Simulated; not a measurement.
InGaP2, ordered on the zincblende lattice (R3m) with 8 atoms a cell at its r2SCAN geometry, run in a PAW code at 2 levels of theory. The cell comes from a prototype generator: it can be a known phase or a hypothetical one. No magnetic order is allowed.

The PBE+SOC input:
```yaml
crystal:
  lattice:
    - [2.0071776049, 1.1588445305, 13.1734892199]
    - [-2.0071776049, 1.1588445305, 13.1734892199]
    - [0.0, -2.3176890611, 13.1734892199]
  atoms:
    - { symbol: Ga, position: [0.9976420417, -0.0023579583, -0.0023579583] }
    - { symbol: Ga, position: [0.2526551933, 0.2526551933, 0.2526551933] }
    - { symbol: In, position: [0.5027862891, 0.5027862891, 0.5027862891] }
    - { symbol: In, position: [0.7477740991, 0.7477740991, 0.7477740991] }
    - { symbol: P, position: [0.312502059, 0.312502059, 0.312502059] }
    - { symbol: P, position: [0.5674369058, 0.5674369058, 0.5674369058] }
    - { symbol: P, position: [0.8120095602, 0.8120095602, 0.8120095602] }
    - { symbol: P, position: [0.0571938518, 0.0571938518, 0.0571938518] }
kpoints:
  mp_grid: { grid: [8, 8, 8] }
  band_path:
    path:
      - [0.0, 0.0, 0.0]
      - [-0.5, -0.5, -0.5]
      - [-0.5, -0.1718255707, -0.8281744293]
      - [-0.1718255707, 0.1718255707, -0.5]
      - [0.0, 0.0, -0.5]
      - [0.0, 0.3359127854, -0.3359127854]
      - [-0.3359127854, 0.0, -0.6640872146]
      - [-0.5, 0.0, -0.5]
    npoints: 1
hamiltonian:
  xc: pbe
scf:
  occupations: { method: fermi_dirac, width: 0.02 }
  n_extra_bands: 12
magnetization:
  noncollinear: true
  spin_orbit: true
output:
  forces: true
  stress: true
  eigenvalues: true
```

Main results, then, where recorded, the levels near the gap in eV from the Fermi energy (columns number the bands from 0), one row a point of the path (Γ, T, H₂, H₀, L, S₀, S₂, F):
```
Crystal: 8 atoms, lattice volume = 183.850 Å³
Symmetry: 6 space group operations + 6 with time reversal
Magnetic group: BNS 160.66 (UNI 1296)
```
```
Basis set: ecut = 420 eV, 3597 PW (Γ), FFT grids on a1−a3, a2−a3, a3
Bands: 84, of which v1, the nominal top of the filled ones, is band 72 counted from 1 (71 counted from 0)
k-points: 65 of 512 (time reversal used)
Free energy (F): -21790.836504 eV
Fermi energy:    7.436322 eV
--- Forces (eV/Å), atoms counted from 1 ---
  atom   1  Ga      0.00000      0.00000    -0.04121
  atom   2  Ga      0.00000      0.00000    -0.04548
  atom   3  In      0.00000      0.00000      0.02620
  atom   4  In      0.00000      0.00000      0.02751
  atom   5  P       0.00000      0.00000      0.04040
  atom   6  P       0.00000      0.00000    -0.01128
  atom   7  P       0.00000      0.00000    -0.02051
  atom   8  P       0.00000      0.00000      0.02438
--- Stress (GPa, compression-positive) ---
        1.914163       0.000000       0.000000
        0.000000       1.914163       0.000000
        0.000000       0.000000       2.000986
  P = ⅓ Tr σ = 1.9431 GPa (19.431 kbar)
```
```tsv
band_64	band_65	band_66	band_67	band_68	band_69	band_70	band_71	band_72	band_73	band_74	band_75	band_76	band_77
-0.883	-0.883	-0.648	-0.648	-0.434	-0.434	-0.375	-0.375	0.356	0.356	0.526	0.526	1.458	1.458
-0.826	-0.826	-0.745	-0.745	-0.538	-0.538	-0.461	-0.461	0.527	0.527	0.902	0.902	1.669	1.669
-2.722	-2.705	-2.651	-2.636	-2.486	-2.452	-2.373	-2.351	2.064	2.080	2.112	2.130	2.797	2.808
-2.722	-2.705	-2.651	-2.636	-2.486	-2.452	-2.373	-2.351	2.064	2.080	2.112	2.130	2.797	2.808
-2.568	-2.568	-2.427	-2.427	-1.893	-1.893	-1.631	-1.631	1.119	1.119	1.523	1.523	1.911	1.911
-2.796	-2.732	-2.580	-2.574	-2.534	-2.521	-2.324	-2.314	1.951	1.965	2.408	2.416	2.438	2.445
-2.796	-2.732	-2.580	-2.574	-2.534	-2.521	-2.324	-2.314	1.951	1.965	2.408	2.416	2.438	2.445
-2.428	-2.428	-2.222	-2.222	-1.629	-1.629	-1.450	-1.450	0.916	0.916	1.082	1.082	1.321	1.321
```

PBE+SOC gives a direct gap of 0.73 eV at Γ.

Q: In the first input these blocks are replaced (the band path and keys that only write files left aside):
```yaml
kpoints:
  mp_grid: { grid: [4, 4, 4] }
hamiltonian:
  xc: pbe0
scf:
  occupations: { method: fixed }
  n_extra_bands: 6
```
(magnetization left out)
What comes out?

A:
```
Basis set: ecut = 420 eV, 3597 PW (Γ), FFT grids on a1−a3, a2−a3, a3
Bands: 42, of which v1, the nominal top of the filled ones, is band 36 counted from 1 (35 counted from 0)
k-points: 13 of 64 (time reversal used)
hybrid outer 1: dexx = +4.770e-2 eV, tail = 1.09e-4 eV
hybrid outer 2: dexx = +6.804e-6 eV, tail = 6.28e-8 eV, Δε = 3.61e-3 eV, ΔF = 8.19e-3 eV/Å
Free energy (F): -21797.135671 eV
Fermi energy:    6.260837 eV
--- Forces (eV/Å), atoms counted from 1 ---
  atom   1  Ga      0.00000      0.00000    -0.00975
  atom   2  Ga      0.00000      0.00000    -0.00406
  atom   3  In      0.00000      0.00000    -0.00112
  atom   4  In      0.00000      0.00000    -0.00559
  atom   5  P       0.00000      0.00000      0.00294
  atom   6  P       0.00000      0.00000    -0.04720
  atom   7  P       0.00000      0.00000      0.00655
  atom   8  P       0.00000      0.00000      0.05805
--- Stress (GPa, compression-positive) ---
        0.219652       0.000000       0.000000
        0.000000       0.219652       0.000000
        0.000000       0.000000      -0.414067
  P = ⅓ Tr σ = 0.0084 GPa (0.084 kbar)
```
```tsv
band_32	band_33	band_34	band_35	band_36	band_37	band_38
-0.583	-0.169	0.000	0.000	2.264	2.409	3.385
-0.410	-0.410	-0.099	-0.099	2.408	2.823	3.576
-2.491	-2.448	-2.244	-2.129	3.907	3.955	4.720
-2.491	-2.448	-2.244	-2.129	3.907	3.955	4.720
-2.296	-2.153	-1.628	-1.357	2.902	3.351	3.738
-2.562	-2.344	-2.322	-2.083	3.780	4.292	4.304
-2.562	-2.344	-2.322	-2.083	3.780	4.292	4.304
-2.215	-2.015	-1.282	-1.164	2.773	2.812	3.121
```
The PBE0 gap is direct at Γ: 2.26 eV. The mean stress, 0.0 GPa, is small, and the program warns that its thresholds are loose for a hybrid's stress.

Small level splittings and stresses of the hybrids carry the error of their coarser meshes.

Totals of different functionals, or with and without spin-orbit coupling, can't be compared.

Only the levels marked +SOC include spin-orbit coupling.

Cost: 5 timed runs behind this (inputs of 8 atoms) took 25 s to 3.7 min of wall time each (median 2 min), on 4 threads of Arm Neoverse V1. Among them: PBE band structure, 25 s; r2SCAN relaxation, 63 s; PBE relaxation, 2 min; PBE0 single point, 3.7 min. Launch command: `dft run input.yaml --threads 4 --pin off --max-ram 6451MiB --backend cpu --events-out ev --progress --plain --runs-dir out`. This isn't a like-for-like benchmark. The hosts were shared, and the program was a development build.
